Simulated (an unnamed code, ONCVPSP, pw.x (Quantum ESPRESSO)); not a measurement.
N (Z = 7): does the ONCV potential hold in the solid?

ONCVPSP 4.0.1.1 (patched build) input, shortened (lines: element, Z, core and valence counts, functional; n l f; lmax; l rc ep ncon nbas qcut; lloc lpopt rc5 dvloc0; l nproj debl; icmod fcfact rcfact), PBEsol, scalar-relativistic:

```
  N 7.00    1    2  -116133      upf
    1    0    2.00
    2    0    2.00
    2    1    3.00
    2
    0    0.90    0.00    4    7   11.80
    1    2.10    0.00    4    9    8.10
    2    1.55    0.11    4    8    7.40
    4    5    0.60    4.00
    0    2    3.30
    1    1    2.70
    2    2    1.20
    3    1.75    1.15
```

Atomic tests: cutoffs needed: 34 Ha and 43 Ha (the cutoffs (Ha) at which the residual kinetic energy of the hardest occupied pseudo-wave falls to 1 and 0.1 mHa per electron); ghost test: no bound ghost flagged; no localised positive-energy state flagged; largest excitation error: +1423 meV (all-electron minus pseudo) for 2s2 2p0, out of 4 test configurations.

Crystal test: bcc N in pw.x 7.5, no spin, 18³ k-points, Fermi–Dirac smearing 0.01 Ry, cutoffs 100/400 Ry. The reference is all-electron LAPW (unnamed code) with the same functional, mesh and smearing; V0 and B0 come from Birch–Murnaghan fits to the pressures at five volumes. Errors are pseudo minus all-electron; Δ is the rms difference of the E(V) curves that follow from these fits, minima aligned, over ±6 % about the mean V0. Mesh and smearing are coarse, so the numbers serve the comparison and aren't converged zero-temperature values; the lattice is a test structure that the element need not adopt. Spin polarisation is left out.

| V (Å³/atom) | P all-electron (GPa) | P pseudo (GPa) |
| --- | --- | --- |
| 6.552 | 11.27 | 13.06 |
| 6.725 | 4.87 | 6.59 |
| 6.897 | -0.77 | 0.88 |
| 7.069 | -5.74 | -4.17 |
| 7.242 | -10.12 | -8.63 |

All-electron: a0 = 2.395 Å (V0 = 6.87 Å³/atom), B0 = 214.6 GPa.

Pseudopotential: mean pressure error (GPa): +1.64; a0 (Å): 2.402; a0 error (%): +0.26; B0 error (%): -1.6; Δ (meV/atom): 2.5. The largest radius (2.10 bohr) exceeds half the bond length (1.96 bohr), so the spheres overlap, which is one possible source of error among others.

At the middle volume, how do free energy and pressure move when the wave cutoff is lowered (ecutrho kept at four times it)?

```
cutoff (Ry)  shift of F (meV/atom)  shift of P (GPa)
         45                 +499.6            -31.89
         60                 +119.0            -11.03
         80                  +12.1             -1.77
```

The run at the middle volume (195 k-points, 5 iterations) took about 6.2 s on one core of a shared host (Intel(R) Xeon(R) 6975P-C, 192 threads, 378 GiB, load 26).
